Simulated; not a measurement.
Stackings of close-packed layers of BAs (tetrahedral net, letters for double layers), each relaxed to a stress under 0.05 GPa; h and k mark layers whose two neighbours have the same or different letters; energies count from the stacking AB (P6_3mc).

The calculation used DFT PBEsol, scalar-relativistic, plane waves, PAW.

Cutoff 420 eV, Gaussian smearing of 0.02 eV, energies at zero smearing, symmetry of each start kept, no spin polarisation.

```json
{"start": "ABC (kkk)", "atoms": "6", "k mesh": "9×9×4", "excess energy (meV/atom)": "-7.6", "spacing of like layers (Å)": "2.753", "a (Å)": "3.371", "gap on the mesh (eV)": "1.20"}
{"start": "ABCB (hkhk)", "atoms": "8", "k mesh": "9×9×3", "excess energy (meV/atom)": "-7.0", "spacing of like layers (Å)": "2.764", "a (Å)": "3.362", "gap on the mesh (eV)": "1.16"}
{"start": "ABCACB (hkkhkk)", "atoms": "12", "k mesh": "9×9×2", "excess energy (meV/atom)": "-7.6", "spacing of like layers (Å)": "2.760", "a (Å)": "3.365", "gap on the mesh (eV)": "1.16"}
{"start": "ABACB (hhkkk)", "atoms": "10", "k mesh": "9×9×3", "excess energy (meV/atom)": "-5.9", "spacing of like layers (Å)": "2.762", "a (Å)": "3.364", "gap on the mesh (eV)": "1.13"}
{"start": "ABABCAC (khhkkhh)", "atoms": "14", "k mesh": "9×9×2", "excess energy (meV/atom)": "-5.0", "spacing of like layers (Å)": "2.766", "a (Å)": "3.361", "gap on the mesh (eV)": "1.12"}
```

An odd mesh misses points on the zone edge, so a gap read on it can be too wide.

Timing: 6 timed runs behind this (PBEsol cell relaxation; inputs of 4 to 14 atoms) took 34 s to 3.4 min of wall time each (median 87 s), on one thread of Arm Neoverse V1. Launch command: `dft run input.yaml --threads 1 --pin off --max-ram 2560MiB --backend cpu --events-out ev --progress --plain --runs-dir out`. The hosts were shared, and the program was a development build.
